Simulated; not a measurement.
# MgCrF$_{6}$: single run

The input file (plane waves):

```yaml
crystal:
  lattice:
    - [5.054582, 0.001669, 0.003755]
    - [-2.525846, 4.375746, -0.002937]
    - [0.002268, -2.918769, 4.35311]
  atoms:
    - { symbol: Cr, position: [0.013721, 0.976133, 0.967965], spin: 2.0 }
    - { symbol: F, position: [0.264262, 0.901929, 0.741792] }
    - { symbol: F, position: [0.883676, 0.110247, 0.723554] }
    - { symbol: F, position: [0.631304, 0.518958, 0.761422] }
    - { symbol: F, position: [0.725259, 0.081981, 0.226621] }
    - { symbol: F, position: [0.121093, 0.86611, 0.186131] }
    - { symbol: F, position: [0.31717, 0.457438, 0.243432] }
    - { symbol: Mg, position: [0.478379, 0.010636, 0.498879] }
kpoints:
  mp_grid: { grid: [4, 5, 4], shift: [0.5, 0.0, 0.0] }
scf:
  occupations: { method: fermi_dirac }
  max_iter: 60
hamiltonian:
  pseudopotentials: { kind: paw }
  xc: pbe
  hubbard:
    projectors: all-electron-ortho-atomic
    sites: [{ species: Cr, l: d, u_eff: 4.3 }]
basis:
  ecutwfc: 420
output:
  forces: true
  stress: true
  eigenvalues: true
```

The command:

```bash
dft run input.yaml --threads 1 --pin off --max-ram 2560MiB --backend cpu --events-out ev --progress --plain --runs-dir out
```

Origin of the cell: a strained cell with displaced atoms, so it need not be a known compound.

Output:

```
Error: inconsistent input (magnetization.spin_polarized): false but per-atom `spin:`, `per_species`, `initial_magnetization`, `magnetic_field`, or `spin_locking` is set
```

Why did it fail?

It holds a moment without spin polarisation: `magnetization` left out; `crystal.atoms[0].spin` typed as 2.0. The input was rejected before any iteration.

Timing: the run behind this (8 atoms in its input) lasted 0.02 s of wall time on one thread (processor not recorded). The program was a development build.
